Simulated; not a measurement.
Theory: DFT PBE, scalar-relativistic, plane waves, PAW. Cutoff 420 eV, Γ-centred meshes of about 0.25 Å⁻¹ or finer for metals and 0.3 Å⁻¹ for insulators (2π included), Gaussian smearing. Collinear spin where magnetic atoms keep a moment.

Relaxed structures of MgFe3O, with energies over the first row. Coordination counts Fe or Mg atoms around O (for each partner element, those within 1.25 times its shortest distance or 1.15 times the sum of covalent radii, where it is the nearest in units of that sum or under 1.3).

| # | form | sites | V (Å³/atom) | coordination | ΔE (meV/atom) | moments |
| --- | --- | --- | --- | --- | --- | --- |
| 1 | P4/nmm | Mg 2c; Fe 2c, 2c, 2c; O 2c | 11.4 | O 6 | 0 | ferromagnetic moments up to 2.7 μB |
| 2 | P4/mmm | Mg 1a; Fe 2h, 1b; O 1c | 11.9 | O 6 | 201 | ferromagnetic moments up to 2.7 μB |

A further structure, relaxed alike (ferromagnetic moments up to 2.7 μB):

Space group P4/mmm (No. 123). a = 2.934 Å, b = 2.934 Å, c = 19.459 Å, α = 90.00°, β = 90.00°, γ = 90.00°
```csv
atom,site,symmetry,x,y,z
Mg,2g,4mm,0.0000,0.0000,0.1135
Mg,1c,4/mmm,0.5000,0.5000,0.0000
Fe,2h,4mm,0.5000,0.5000,0.2207
Fe,2g,4mm,0.0000,0.0000,0.7140
Fe,2h,4mm,0.5000,0.5000,0.3589
Fe,2g,4mm,0.0000,0.0000,0.4295
Fe,1d,4/mmm,0.5000,0.5000,0.5000
O,2h,4mm,0.5000,0.5000,0.1103
O,1a,4/mmm,0.0000,0.0000,0.0000
```

Q: Where does it fall in the ranking, and at what energy?

A: It is the lowest, 73 meV/atom below row 1, with space group P4/mmm (No. 123) and 11.2 Å³/atom. Counting Fe or Mg atoms around O, this cell and row 1 both have O 6. Around Mg on a site of symmetry 4mm lie 4 O at 2.08 Å, 1 O at 2.21 Å, 8 Mg at 2.93–3.03 Å, 4 Fe at 2.94 Å and 1 Fe at 3.35 Å; Mg on a site of symmetry 4/mmm is surrounded by 6 O at 2.07–2.15 Å and 12 Mg at 2.93–3.03 Å; around Fe on a site of symmetry 4mm lie 1 O at 2.15 Å, 4 Fe at 2.43 Å, 1 Fe at 2.69 Å, 4 Fe at 2.93 Å and 4 Mg at 2.94 Å; around O on a site of symmetry 4mm lie 5 Mg at 2.08–2.15 Å and 1 Fe at 2.15 Å; 5 more sites not described.

No Hubbard U is applied to the 3d shell of Fe. The magnetic state reached may not be the lowest. Cells relaxed within their symmetry can be saddle points. Some candidate types were left out of the draw beforehand, so a known form may be missing.

Run times: 3 of the runs behind this (PBE cell relaxation; inputs of 5 to 15 atoms) needed 5.4 to 20 min of wall time each, on one thread of Intel Xeon Platinum 8375C (Ice Lake). Launch command: `dft run input.yaml --threads 1 --pin off --max-ram 2560MiB --backend cpu --events-out ev --progress --plain --runs-dir out`. The hosts were shared, and the program was a development build.
